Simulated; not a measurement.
Input deck for the program, then the block of the output on the nuclei.

The cell is a structure deposited in the COD whose atoms were relaxed with PBE, the cell held.

```yaml
crystal:
  lattice:
    - [-2.7555, 2.7555, 3.898]
    - [2.7555, -2.7555, 3.898]
    - [2.7555, 2.7555, -3.898]
  atoms:
    - { symbol: Sr, position: [0.75, 0.25, 0.5] }
    - { symbol: Sr, position: [0.25, 0.75, 0.5] }
    - { symbol: Ti, position: [0.0, 0.0, 0.0] }
    - { symbol: Ti, position: [0.5, 0.5, 0.0] }
    - { symbol: O, position: [0.25, 0.25, 0.0] }
    - { symbol: O, position: [0.75, 0.75, 0.0] }
    - { symbol: O, position: [0.7283236542, 0.2283236542, 0.9566473085] }
    - { symbol: O, position: [0.2283236542, 0.2716763458, 0.5] }
    - { symbol: O, position: [0.2716763458, 0.7716763458, 0.0433526915] }
    - { symbol: O, position: [0.7716763458, 0.7283236542, 0.5] }
kpoints:
  mp_grid: { grid: [8, 8, 8] }
scf:
  occupations: { method: fermi_dirac, width: 0.02 }
hamiltonian:
  xc: r2scan
  pseudopotentials: { kind: paw }
output:
  forces: true
  stress: true
  populations: true
  efg:
    quadrupole_moments_barn: { Sr: 0.305, Ti: 0.247, O: -0.02558 }
    contact_densities: true
```

```sh
dft run input.yaml --threads 4 --pin off --max-ram 8192MiB --backend cpu --events-out ev --progress --plain --runs-dir out
```

Of the output, the block on the nuclei alone is shown; the set-up, the SCF iterations, energies, forces and stress are cut.

```
--- PAW observables at the nuclei: V_zz in 10²¹ V/m², potentials from the cell's mean, atoms counted from 1 ---
  atom   1  Sr V_zz =    -1.485190   η = 0.0000   by run symmetry: allowed   C_q = -10.9531 MHz
            electrostatic potential = -5512.339093 V   contact ρ = 400755.063836 e/Å³
  atom   2  Sr V_zz =    -1.485190   η = 0.0000   by run symmetry: allowed   C_q = -10.9531 MHz
            electrostatic potential = -5512.339093 V   contact ρ = 400755.063836 e/Å³
  atom   3  Ti V_zz =    -0.307840   η = 0.0000   by run symmetry: allowed   C_q = -1.8386 MHz
            electrostatic potential = -2528.177453 V   contact ρ = 56730.253829 e/Å³
  atom   4  Ti V_zz =    -0.307840   η = 0.0000   by run symmetry: allowed   C_q = -1.8386 MHz
            electrostatic potential = -2528.177453 V   contact ρ = 56730.253829 e/Å³
  atom   5  O  V_zz =    +1.510850   η = 0.0000   by run symmetry: allowed   C_q = -0.9345 MHz
            electrostatic potential = -626.811780 V   contact ρ = 2151.891754 e/Å³
  atom   6  O  V_zz =    +1.510850   η = 0.0000   by run symmetry: allowed   C_q = -0.9345 MHz
            electrostatic potential = -626.811780 V   contact ρ = 2151.891754 e/Å³
  atom   7  O  V_zz =    +1.742890   η = 0.0357   by run symmetry: allowed   C_q = -1.0780 MHz
            electrostatic potential = -626.843454 V   contact ρ = 2151.875566 e/Å³
  atom   8  O  V_zz =    +1.742890   η = 0.0357   by run symmetry: allowed   C_q = -1.0780 MHz
            electrostatic potential = -626.843454 V   contact ρ = 2151.875566 e/Å³
  atom   9  O  V_zz =    +1.742890   η = 0.0357   by run symmetry: allowed   C_q = -1.0780 MHz
            electrostatic potential = -626.843454 V   contact ρ = 2151.875566 e/Å³
  atom  10  O  V_zz =    +1.742890   η = 0.0357   by run symmetry: allowed   C_q = -1.0780 MHz
            electrostatic potential = -626.843454 V   contact ρ = 2151.875566 e/Å³
```

The run took 5.2 s of wall time (19 s of CPU time) and 1.1 GiB at its peak, on 4 threads of AMD EPYC 9R45 (Zen 5) (x86_64; 16 cores open to the job, memory cap 8.0 GiB, no GPU), a shared host with a load of 0.3 a core.

Without spin–orbit coupling (the program notes it for Sr) the gradients can shift by some per cent, and by up to a factor of two, as the program warns.
